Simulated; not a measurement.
**CaB6-type GdB₆**

Method: PBE+U (U_eff = 6 eV on Gd 4f), scalar-relativistic; collinear spin; PAW, 420 eV, Γ-centred 4×4×4 mesh, 0.05 eV Gaussian smearing. The datasets are the program's generated set soft_2.

```
Gd B
1.0
     4.11017    0.00000    0.00000
     0.00000    4.11017    0.00000
     0.00000    0.00000    4.11017
Gd B
1 6
Direct
  0.00000 0.00000 0.00000
  0.19915 0.50000 0.50000
  0.80085 0.50000 0.50000
  0.50000 0.50000 0.19915
  0.50000 0.50000 0.80085
  0.50000 0.19915 0.50000
  0.50000 0.80085 0.50000
```

The start was a prototype's sites filled with these elements; the Crystallography Open Database holds the compound in this structure.

Starting moments: Gd 7.8 μB on each such atom, all parallel.

The open shells were started in several ways at this geometry:
- carried from the relaxation
- from atoms, symmetry kept, no search for lower states
- from atoms, default search
- from atoms, wider search

(1) Do they end in different states?

Answer:

(1) No. All 4 end within 0.5 meV/atom, with a gap of zero (metallic), spin moments Gd 7.10 μB and occupations Gd1 up: 1.00 1.00 1.00 1.00 1.00 1.00 1.00; Gd1 down: 0.00 0.00 0.00 0.00 0.00 0.00 0.01.

Scalar-relativistic only: spin–orbit splittings of the heavy atoms' levels are missing. Site moments are of spin, integrated over atomic spheres. The k-mesh is coarse, so small energy differences aren't converged.

Time and hardware: 5 of the runs behind this (inputs of 7 atoms) took 1.7 to 18 s of wall time each (median 2.1 s), on 4 threads of Arm Neoverse V1. Launch command: `dft run input.yaml --threads 4 --pin off --max-ram 8192MiB --backend cpu --events-out ev --progress --plain --runs-dir out`. The hosts were shared, so the times are rough. The program was a development build.
